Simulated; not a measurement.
What a trial cell of TeAs₃ relaxes into

Method: DFT PBE, scalar-relativistic, plane waves, PAW. Cutoff 420 eV, Γ-centred k mesh, Gaussian smearing, no spin polarisation in the final step.

The start puts TeAs₃ on the anti-Li3N structure type (P6/mmm, No. 191), with Te in place of N, As in place of Li, at a guessed volume.

```
Te As
1.0
     4.77868    0.00000    0.00000
    -2.38934    4.13846    0.00000
     0.00000    0.00000    5.04340
Te As
1 3
Direct
  0.00000 0.00000 0.00000
  0.00000 0.00000 0.50000
  0.33333 0.66667 0.00000
  0.66667 0.33333 0.00000
```

Cell and atoms relax at zero pressure; the relaxation can't lower the symmetry of the start. After a coarse first stage the cell is made exact in the group found at 0.06 Å.

The zero of energy is the elements' standard structures at the same level; no fitted shifts are applied.

(1) What does it relax into?

(2) What are its volume, energy, density and gap?

Results:

(1) It keeps P6/mmm (No. 191). The result has the Li3N structure. Conventional cell: a = 5.110 Å, c = 5.411 Å. Te is coordinated by 2 As at 2.71 Å and 6 As at 2.95 Å; As on Wyckoff site b (1 atom of the primitive cell) has 2 Te at 2.71 Å; As on Wyckoff site c (2 atoms of the primitive cell) is coordinated by 3 Te at 2.95 Å and 3 As at 2.95 Å.

```cif
data_structure
_symmetry_space_group_name_H-M 'P6/mmm'
_symmetry_Int_Tables_number 191
_cell_length_a 5.1103
_cell_length_b 5.1103
_cell_length_c 5.4107
_cell_angle_alpha 90.000
_cell_angle_beta 90.000
_cell_angle_gamma 120.000
_cell_volume 122.37
loop_
_atom_site_label
_atom_site_type_symbol
_atom_site_symmetry_multiplicity
_atom_site_Wyckoff_symbol
_atom_site_fract_x
_atom_site_fract_y
_atom_site_fract_z
_atom_site_occupancy
Te1 Te 1 a 0.00000 0.00000 0.00000 1
As1 As 1 b 0.00000 0.00000 0.50000 1
As2 As 2 c 0.33333 0.66667 0.00000 1
```

(2) The volume per atom is 30.59 Å³. The density is 4.78 g/cm³ and the energy over the elements is 0.98 eV/atom. The gap on the 12×12×10 mesh is 0 eV (a metal).

The final run used a 12×12×10 mesh on its 4-atom cell and 0.10 eV smearing. The k mesh leaves about 4 meV/atom of noise in metals. Spin–orbit coupling is left out. Symmetry constrained the relaxation, so the result can be a saddle point. The steps took roughly 2 core-minutes in all.

Hardware used for the timed run behind this: one thread of Arm Neoverse V1. The host was shared with other jobs. The program was a development build.
